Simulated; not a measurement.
# armchair WS2 nanoribbon (N = 6, bare edges): bands by functional and under strain, part 3 of 4

Wanted: the relaxed geometry and the bands of the armchair WS2 nanoribbon (N = 6, bare edges).

DFT PBE, plane waves, PAW; relaxation of a wire's period (the session's first sound run).

So far, band gap (eV): step 3 (bands of the perfect wire, PBE) 0.341; step 4 (LDA PBE, k-mesh 1×1×11) 0.291; step 5 (PBEsol PBE, k-mesh 1×1×11) 0.322; step 6 (r2SCAN PBE, cutoff 500 eV, k-mesh 1×1×11) 0.532; step 8 (PBE spin-orbit, k-mesh 1×1×10) 0.347.

## Step 9: At a strained period, period over the relaxed period 0.97, k-mesh 1×1×12

This step: DFT PBE, plane waves, PAW; relaxation at a fixed period.

The period is set to 0.97 times the relaxed one and the atoms relax within it: strain changes bond lengths and angles, which shifts the bands against each other. Against the first PBE run of this kind, the mesh along the wire has 12 points against 15.

The cell differs from the one that the last finished run ended in (c 5.456 → 5.292 Å).

input.yaml

```yaml
crystal:
  lattice:
    - [14.95, 0.0, 0.0]
    - [0.0, 10.14, 0.0]
    - [0.0, 0.0, 5.2918603083]
  atoms:
    - { symbol: W, position: [0.251249595, 0.5, 0.029913563], spin: 0.3 }
    - { symbol: W, position: [0.44607178, 0.5, 0.993229381] }
    - { symbol: W, position: [0.667319095, 0.5, 0.011524561] }
    - { symbol: S, position: [0.225835844, 0.656741888, 0.322772893] }
    - { symbol: S, position: [0.225835844, 0.343258112, 0.322772893] }
    - { symbol: S, position: [0.443295463, 0.651729275, 0.334844496] }
    - { symbol: S, position: [0.443295463, 0.348270725, 0.334844496] }
    - { symbol: S, position: [0.657535142, 0.66190339, 0.325048858] }
    - { symbol: S, position: [0.657535142, 0.33809661, 0.325048858] }
    - { symbol: W, position: [0.332680905, 0.5, 0.511524561] }
    - { symbol: W, position: [0.55392822, 0.5, 0.493229381] }
    - { symbol: W, position: [0.748750405, 0.5, 0.529913563], spin: 0.3 }
    - { symbol: S, position: [0.342464858, 0.66190339, 0.825048858] }
    - { symbol: S, position: [0.342464858, 0.33809661, 0.825048858] }
    - { symbol: S, position: [0.556704537, 0.651729275, 0.834844496] }
    - { symbol: S, position: [0.556704537, 0.348270725, 0.834844496] }
    - { symbol: S, position: [0.774164156, 0.656741888, 0.822772893] }
    - { symbol: S, position: [0.774164156, 0.343258112, 0.822772893] }
magnetization:
  spin_polarized: true
kpoints:
  mp_grid: { grid: [1, 1, 12] }
  band_path: { path: ["Γ", Z], npoints: 50 }
scf:
  occupations: { method: fermi_dirac, width: 0.05 }
hamiltonian:
  xc: pbe
relax:
  max_steps: 40
  f_tol: 0.02
output:
  stress: true
```

Run with:

```console
dft run input.yaml --threads 4 --pin off --max-ram 16384MiB --backend cpu --events-out ev --progress --plain --runs-dir out
```

Numbers of over 12 decimals in the logs are rounded to 6 here.

The log of the run:

```text
Warning: output.stress: scf.convergence.dr2_threshold = 1e-7 eV (the SCF's general default) is looser than the 1.8e-9 eV advised for a printed stress (1e-10 eV for each atom of the cell: 18). What an SCF threshold leaves in a stress goes as its square root, and in the free energy as the threshold itself, and one threshold admits the most on a small cell: [figures from the program's tests cut] Every solve of this run  [...]
[...]
Crystal: 18 atoms, lattice volume = 802.209 Å³
Basis set: ecut = 420 eV, 15641 PW (Γ), exchange–correlation on 200×144×72 points (8 copies of the dense FFT grid, shifted against one another)
Bands: 97, of which v1, the nominal top of the filled ones, is band 78 counted from 1 (77 counted from 0)
Symmetry: 4 space group operations
[...]
k-points: 7 of 12 (time reversal used)
[...]
Starting moments: Σ|m| = 0.6 μB on 2 of 18 sites
[...]
SCF iter   1: F=—  HF=-73144.404503 eV  |F-HF|=—  |Δ(HF+E_count)|=         —  Δρ=1.77e-2 (↑1.77e-2 ↓1.71e-2)  dr2=1.50e1  dr2_m=1.37e-2  M=0.005 μB ∫|m|=0.437 μB  β_m=0.30  ethr=3.10e-3  ⟨swp⟩=7.7  Hψ=6250  notcnv=0
[...]
SCF iter  12: F=-73140.055351 eV  HF=-73140.055351 eV  |F-HF|=2.18e-8  |Δ(HF+E_count)|=   3.37e-7  Δρ=1.50e-6 (↑1.48e-6 ↓1.50e-6)  dr2=4.69e-8  dr2_m=1.19e-8  M=0.000 μB ∫|m|=0.001 μB  ethr=1.18e-10  ⟨swp⟩=1.0  Hψ=4169  notcnv=0
[...]
SCF 1 converged in 12 iterations: F = -73140.055351 eV  dr2 = 4.69e-8
[...]
relax step   1: F+E_penalty+E_count = -73140.05535086 eV  Δ(F+E_penalty+E_count) = +0.000e0 eV  max|allowed force component| = 7.309e-1 eV/Å  Δτ_max = 0.0000 Å  (12 SCF iters, dr2 threshold 1.00e-5 eV, accepted)
[...]
SCF iter   9: F=-73140.112158 eV  HF=-73140.112160 eV  |F-HF|=2.32e-6  |Δ(HF+E_count)|=   2.35e-5  Δρ=5.52e-6 (↑5.35e-6 ↓5.52e-6)  dr2=2.94e-6  dr2_m=3.82e-10  M=0.000 μB ∫|m|=0.000 μB  ethr=5.03e-9  ⟨swp⟩=2.4  Hψ=4846  notcnv=0
[...]
SCF 2 converged in 9 iterations: F = -73140.112158 eV  dr2 = 2.94e-6
relax step   2: F+E_penalty+E_count = -73140.11215810 eV  Δ(F+E_penalty+E_count) = -5.681e-2 eV  max|allowed force component| = 4.864e-1 eV/Å  Δτ_max = 0.1301 Å  (9 SCF iters, dr2 threshold 3.34e-5 eV, accepted)
SCF iter   1: F=—  HF=-73140.174872 eV  |F-HF|=—  |Δ(HF+E_count)|=         —  Δρ=1.98e-3 (↑1.92e-3 ↓1.98e-3)  dr2=1.33e-1  dr2_m=7.57e-4  M=-0.001 μB ∫|m|=0.013 μB  β_m=0.30  ethr=1.26e-3  ⟨swp⟩=4.0  Hψ=3020  notcnv=0  defer=108
[...]
SCF iter   9: F=-73140.160040 eV  HF=-73140.160047 eV  |F-HF|=7.26e-6  |Δ(HF+E_count)|=   6.36e-6  Δρ=8.75e-6 (↑7.97e-6 ↓8.75e-6)  dr2=7.84e-6  dr2_m=1.74e-9  M=-0.000 μB ∫|m|=0.000 μB  ethr=1.12e-9  ⟨swp⟩=2.0  Hψ=4581  notcnv=0
[...]
SCF 3 converged in 9 iterations: F = -73140.160040 eV  dr2 = 7.84e-6
relax step   3: F+E_penalty+E_count = -73140.16004006 eV  Δ(F+E_penalty+E_count) = -4.788e-2 eV  max|allowed force component| = 1.154e-1 eV/Å  Δτ_max = 0.0724 Å  (9 SCF iters, dr2 threshold 1.48e-5 eV, accepted)
[...]
relax step   4: F+E_penalty+E_count = -73140.16123589 eV  Δ(F+E_penalty+E_count) = -1.196e-3 eV  max|allowed force component| = 7.650e-2 eV/Å  Δτ_max = 0.0033 Å  (6 SCF iters, dr2 threshold 8.32e-7 eV, accepted)
[...]
relax step   5: F+E_penalty+E_count = -73140.16193345 eV  Δ(F+E_penalty+E_count) = -6.976e-4 eV  max|allowed force component| = 2.478e-2 eV/Å  Δτ_max = 0.0056 Å  (7 SCF iters, accepted)
SCF iter   1: F=—  HF=-73140.162178 eV  |F-HF|=—  |Δ(HF+E_count)|=         —  Δρ=7.27e-5 (↑7.27e-5 ↓7.24e-5)  dr2=1.17e-4  dr2_m=6.59e-7  M=0.000 μB ∫|m|=0.000 μB  β_m=0.65  ethr=9.36e-7  ⟨swp⟩=2.0  Hψ=2460  notcnv=0  defer=118
[...]
SCF iter   7: F=-73140.162020 eV  HF=-73140.162020 eV  |F-HF|=2.65e-8  |Δ(HF+E_count)|=   3.61e-8  Δρ=6.17e-7 (↑6.17e-7 ↓5.90e-7)  dr2=3.83e-8  dr2_m=7.25e-12  M=0.000 μB ∫|m|=0.000 μB  ethr=3.37e-11  ⟨swp⟩=2.6  Hψ=4474  notcnv=0
[...]
SCF 6 converged in 7 iterations: F = -73140.162020 eV  dr2 = 3.83e-8
relax step   6: F+E_penalty+E_count = -73140.16201989 eV  Δ(F+E_penalty+E_count) = -8.644e-5 eV  max|allowed force component| = 8.144e-3 eV/Å  Δτ_max = 0.0022 Å  (7 SCF iters, accepted)
[...]
the band table was solved once a step of the walk had ended and its energy, with any forces and stress, was formed, with the checks that follow a solve (7037 applications of the Hamiltonian). They found nothing against the state; the energy, forces and stress were not computed again (output.eigenvalues in the input reference)
[...]
SCF converged after 7 iterations
Magnetization: 0.0000 μB (78.0000 up, 78.0000 down)
Absolute magnetization: 0.0000 μB (∫|ρ↑−ρ↓|, with the PAW one-centre terms)
[...]
Per-site moments (μB) at R_I (Å): [(1.5246470422966269e-6, 0.944045), (-2.2230894486323197e-7, 0.986787), (-1.0704993942466847e-6, 0.974750), (-1.581595812780683e-7, 0.944045), (-1.5815958123856121e-7, 0.944045), (3.332436562815916e-8, 0.986787), (3.332436555502825e-8, 0.986787), (-7.67782098394827e-8, 0.974750), (-7.677820987372589e-8, 0.974750), (-1.0704993942313466e-6, 0.974750), (-2.2230894484275997e-7, 0.986787), (1.5246470423906166e-6, 0.944045), (-7.677820980356394e-8, 0.974750), (-7.677820980856054e-8, 0.974750), (3.332436566023365e-8, 0.986787), (3.332436559239671e-8, 0.986787), (-1.5815958133169368e-7, 0.944045), (-1.581595812925216e-7, 0.944045)]
Free energy (F): -73140.162020 eV
[...]
Internal energy: -73140.152761 eV  (E = F + TS)
E sigma→0 (E₀):  -73140.157390 eV
Entropy (-TS):   -0.009259 eV (-0.514 meV/atom)
Fermi energy:    1.540072 eV
[...]
--- Forces (eV/Å), atoms counted from 1 ---
  atom   1  W      0.00696388     0.00000000     0.00460501
  atom   2  W     -0.00040666     0.00000000    -0.00547310
  atom   3  W     -0.00814367     0.00000000     0.00211242
  atom   4  S     -0.00435711    -0.00270251    -0.00263139
  atom   5  S     -0.00435711     0.00270251    -0.00263139
  atom   6  S      0.00269273     0.00146345     0.00226065
  atom   7  S      0.00269273    -0.00146345     0.00226065
  atom   8  S      0.00361985    -0.00074172    -0.00020779
  atom   9  S      0.00361985     0.00074172    -0.00020779
  atom  10  W      0.00814367     0.00000000     0.00211242
  atom  11  W      0.00040666     0.00000000    -0.00547310
  atom  12  W     -0.00696388     0.00000000     0.00460501
  atom  13  S     -0.00361985    -0.00074172    -0.00020779
  atom  14  S     -0.00361985     0.00074172    -0.00020779
  atom  15  S     -0.00269273     0.00146345     0.00226065
  atom  16  S     -0.00269273    -0.00146345     0.00226065
  atom  17  S      0.00435711    -0.00270251    -0.00263139
  atom  18  S      0.00435711     0.00270251    -0.00263139
  max |Σ_I F_I| component: 1.75e-4 eV/Å
--- Stress (GPa, compression-positive) ---
       -0.007910       0.000000       0.000000
        0.000000       0.037688       0.000000
        0.000000       0.000000       1.999297
  P = ⅓ Tr σ = 0.6764 GPa (6.764 kbar)
--- Band table (eV; the first three rows and the last of 14) ---
  k-point 0 ↑: bands = [... 74 lower, 0.7915, 0.8212, 1.0614, 1.3848, 1.6737, 1.7817, 1.9299, 2.0756, ... 15 higher]
  k-point 1 ↑: bands = [... 74 lower, 0.7847, 0.8316, 1.0667, 1.3693, 1.7435, 1.8219, 1.9233, 2.0762, ... 15 higher]
  k-point 2 ↑: bands = [... 74 lower, 0.7682, 0.8583, 1.0501, 1.2845, 1.9102, 1.9318, 1.9761, 2.0764, ... 15 higher]
  k-point 6 ↓: bands = [... 74 lower, 0.8174, 0.8174, 0.9436, 0.9436, 1.9981, 1.9981, 2.3651, 2.3651, ... 15 higher]
--- Relaxed structure (6 steps of the walk, 6 accepted, 0 SCFs on fresh bases) ---
  F+E_penalty+E_count = -73140.16201989 eV   max|allowed force component| = 8.144e-3 eV/Å
  atoms:
    - { symbol: W, position: [0.247905, 0.5, 0.023110] }
    - { symbol: W, position: [0.445756, 0.5, 0.992015] }
    - { symbol: W, position: [0.668469, 0.5, 0.00890434] }
    - { symbol: S, position: [0.221990, 0.656913, 0.325223] }
    - { symbol: S, position: [0.221990, 0.343087, 0.325223] }
    - { symbol: S, position: [0.443084, 0.653063, 0.335928] }
    - { symbol: S, position: [0.443084, 0.346937, 0.335928] }
    - { symbol: S, position: [0.658437, 0.662970, 0.326834] }
    - { symbol: S, position: [0.658437, 0.337030, 0.326834] }
    - { symbol: W, position: [0.331531, 0.5, 0.508904] }
    - { symbol: W, position: [0.554244, 0.5, 0.492015] }
    - { symbol: W, position: [0.752095, 0.5, 0.523110] }
    - { symbol: S, position: [0.341563, 0.662970, 0.826834] }
    - { symbol: S, position: [0.341563, 0.337030, 0.826834] }
    - { symbol: S, position: [0.556916, 0.653063, 0.835928] }
    - { symbol: S, position: [0.556916, 0.346937, 0.835928] }
    - { symbol: S, position: [0.778010, 0.656913, 0.825223] }
    - { symbol: S, position: [0.778010, 0.343087, 0.825223] }
```

Elapsed: 3 min, on 4 threads of Intel Xeon Platinum 8488C (Sapphire Rapids), shared host; peak memory 4.5 GiB; 12 min of CPU time.

Step by step:

```
step  energy less that of the first step (eV)  largest force component (eV/Å)
   1                                   0.0000                          0.7309
   2                                  -0.0568                          0.4864
   3                                  -0.1047                          0.1154
   4                                  -0.1059                          0.0765
   5                                  -0.1066                          0.0248
   6                                  -0.1067                          0.0081
```

The run keeps the 4 symmetry operations that it works with, so distortions that break them were not tested.

The atoms that moved most (Å):

```
atom      dx      dy      dz  length
  W1  -0.050   0.000  -0.036   0.062
 W12   0.050   0.000  -0.036   0.062
 S18   0.057  -0.002   0.013   0.059
 S17   0.057   0.002   0.013   0.059
  S5  -0.057  -0.002   0.013   0.059
  S4  -0.057   0.002   0.013   0.059
 W10  -0.017   0.000  -0.014   0.022
  W3   0.017   0.000  -0.014   0.022
```

The relaxed structure:

```xyz
18
Lattice="14.9500 0.0000 0.0000 0.0000 10.1400 0.0000 0.0000 0.0000 5.2919" Properties=species:S:1:pos:R:3
W     3.7062    5.0700    0.1223
W     6.6640    5.0700    5.2496
W     9.9936    5.0700    0.0471
S     3.3188    6.6611    1.7210
S     3.3188    3.4789    1.7210
S     6.6241    6.6221    1.7777
S     6.6241    3.5179    1.7777
S     9.8436    6.7225    1.7296
S     9.8436    3.4175    1.7296
W     4.9564    5.0700    2.6931
W     8.2860    5.0700    2.6037
W    11.2438    5.0700    2.7682
S     5.1064    6.7225    4.3755
S     5.1064    3.4175    4.3755
S     8.3259    6.6221    4.4236
S     8.3259    3.5179    4.4236
S    11.6312    6.6611    4.3670
S    11.6312    3.4789    4.3670
```

This step gave:

```
energy at zero smearing : -73140.1574 eV
band gap                : 0.289 eV
```

The gap is 0.289 eV, against 0.341 eV under PBE at the relaxed period, with no moment.

## Step 10: At a strained period, period over the relaxed period 1.03, k-mesh 1×1×11

The period is set to 1.03 times the relaxed one and the atoms relax within it: strain changes bond lengths and angles, which shifts the bands against each other. Against the first PBE run of this kind, the mesh along the wire has 11 points against 15.

The cell differs from the one that the last finished run ended in (c 5.292 → 5.619 Å).

Edit input.yaml of step 9 so:

```diff
@@ -4,3 +4,3 @@
     - [0.0, 10.14, 0.0]
-    - [0.0, 0.0, 5.2918603083]
+    - [0.0, 0.0, 5.6191918737]
   atoms:
@@ -27,3 +27,3 @@
 kpoints:
-  mp_grid: { grid: [1, 1, 12] }
+  mp_grid: { grid: [1, 1, 11] }
   band_path: { path: ["Γ", Z], npoints: 50 }
```

The log of the run:

```text
[...]
Crystal: 18 atoms, lattice volume = 851.830 Å³
Basis set: ecut = 420 eV, 16659 PW (Γ), exchange–correlation on 200×144×80 points (8 copies of the dense FFT grid, shifted against one another)
Bands: 97, of which v1, the nominal top of the filled ones, is band 78 counted from 1 (77 counted from 0)
[...]
- { symbol: W, position: [0.745876, 0.5, 0.536566] }
    - { symbol: S, position: [0.343014, 0.660566, 0.823389] }
    - { symbol: S, position: [0.343014, 0.339434, 0.823389] }
    - { symbol: S, position: [0.556450, 0.650423, 0.833715] }
    - { symbol: S, position: [0.556450, 0.349577, 0.833715] }
    - { symbol: S, position: [0.770789, 0.656508, 0.821027] }
    - { symbol: S, position: [0.770789, 0.343492, 0.821027] }
[key lines of the parts left out:]
SCF converged after 8 iterations
Magnetization: 0.0000 μB (78.0000 up, 78.0000 down)
Free energy (F): -73140.174236 eV
Fermi energy:    1.165195 eV
P = ⅓ Tr σ = -0.5740 GPa (-5.740 kbar)
```

Elapsed: 3.3 min, on 4 threads; peak memory 4.8 GiB.

The steps of the relaxation:

```
step  energy less that of the first step (eV)  largest force component (eV/Å)
   1                                   0.0000                          0.6209
   2                                  -0.0204                          0.5644
   3                                  -0.0869                          0.1115
   4                                  -0.0882                          0.0815
   5                                  -0.0889                          0.0213
   6                                  -0.0880                          0.0783
   7                                  -0.0892                          0.0028
```

Relaxation step 6 was tried and not accepted.

Forces are held to the 4 operations that the run works with; a distortion that breaks them can't arise in this run.

The atoms that moved most (Å):

```
atom      dx      dy      dz  length
 W12  -0.043   0.000   0.037   0.057
  W1   0.043   0.000   0.037   0.057
 S17  -0.050  -0.002  -0.010   0.051
 S18  -0.050   0.002  -0.010   0.051
  S4   0.050  -0.002  -0.010   0.051
  S5   0.050   0.002  -0.010   0.051
  W3  -0.017   0.000   0.009   0.019
 W10   0.017   0.000   0.009   0.019
```

Final coordinates:

```xyz
18
Lattice="14.9500 0.0000 0.0000 0.0000 10.1400 0.0000 0.0000 0.0000 5.6192" Properties=species:S:1:pos:R:3
W     3.7992    5.0700    0.2055
W     6.6729    5.0700    5.5856
W     9.9598    5.0700    0.0739
S     3.4267    6.6570    1.8039
S     3.4267    3.4830    1.8039
S     6.6311    6.5953    1.8752
S     6.6311    3.5447    1.8752
S     9.8219    6.6981    1.8172
S     9.8219    3.4419    1.8172
W     4.9902    5.0700    2.8835
W     8.2771    5.0700    2.7760
W    11.1508    5.0700    3.0151
S     5.1281    6.6981    4.6268
S     5.1281    3.4419    4.6268
S     8.3189    6.5953    4.6848
S     8.3189    3.5447    4.6848
S    11.5233    6.6570    4.6135
S    11.5233    3.4830    4.6135
```

Numbers from this step:

```
energy at zero smearing : -73140.1703 eV
band gap                : 0.382 eV
```

The gap is 0.382 eV, against 0.341 eV under PBE at the relaxed period, with no moment.

(Continued in part 4 of 4.)

[Logs are printed without paths, hosts, clocks, repeated set-up lines and the standing remarks that a program may print on its own settings, such as how far it seeks lower states.]

[Hosts, paths, dates, database ids (printed as entryN), source tags and the programs' standing remarks are cut or masked in the printed files.]
